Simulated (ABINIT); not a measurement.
Wanted: the native input for an ABINIT 10.8.3 (patched build) run.

- Task: single point
- Functional: PBEsol
- Potentials or basis: JTH PAW PBE v2.0
- Cutoff: 408 eV
- k mesh: 7 × 7 × 7
- Occupations: fermi-dirac, width 0.05 eV
- Spin: no spin polarisation
- Fine-grid cutoff: 816.342 eV
- Exchange and correlation inside the PAW spheres: full angular mesh (pawxcdev 0, this build's default; the released program takes 1)

Crystal: TeOs.

```
Te Os
1.0
     3.25994    0.00000    0.00000
     0.00000    3.25994    0.00000
     0.00000    0.00000    3.50819
Te Os
1 1
Cartesian
  1.6300 1.6300 1.7541
  0.0000 0.0000 0.0000
```

The cell was built by a generator and needn't be a form met in nature.

The cell isn't the ideal one: cell taken from the last step of an earlier PBE relaxation by this program, which needn't have reached its minimum.

These files were run (other wordings do the same):

run.abi

```
pp_dirpath "./"
pseudos "Te.GGA_PBE-JTH.xml, Os.GGA_PBE-JTH.xml"

acell 3*1.0 Angstrom
rprim
     3.2599410100     0.0000000000     0.0000000000
     0.0000000000     3.2599410100     0.0000000000
     0.0000000000     0.0000000000     3.5081937800
ntypat 2
znucl 52 76
natom 2
typat 1 2
xcart
     3.0801978457     3.0801978457     3.3147627182
     0.0000000000     0.0000000000     0.0000000000
chkprim 0
chksymtnons 0
tolsym 1.0e-6

ecut 15.0
pawecutdg 30.0

kptopt 1
ngkpt 7 7 7
nshiftk 1
shiftk 0.0 0.0 0.0

ixc -116133

nband 11
occopt 3
tsmear 0.05 eV

nstep 100
tolvrs 1.0e-9

iomode 3
prtwf 0
prtden 0
prteig 0
prtebands 0
```

Potentials or basis: JTH PAW PBE v2.0.

The run is started by

```console
$ abinit run.abi > log 2>&1
```

Results of the run:

```json
{
  "Pressure": "-6.3 GPa",
  "Band gap on the k mesh": "none (metal or under the smearing width)",
  "Valence electrons inside the program's atomic spheres": "Te 3.06; Os 6.29"
}
```

Caveat: the PAW data sets were made with another functional, which shifts forces and pressure a little.

It took 11 s on 1 thread of Arm Neoverse V2 (shared host), peak memory 0.1 GiB.
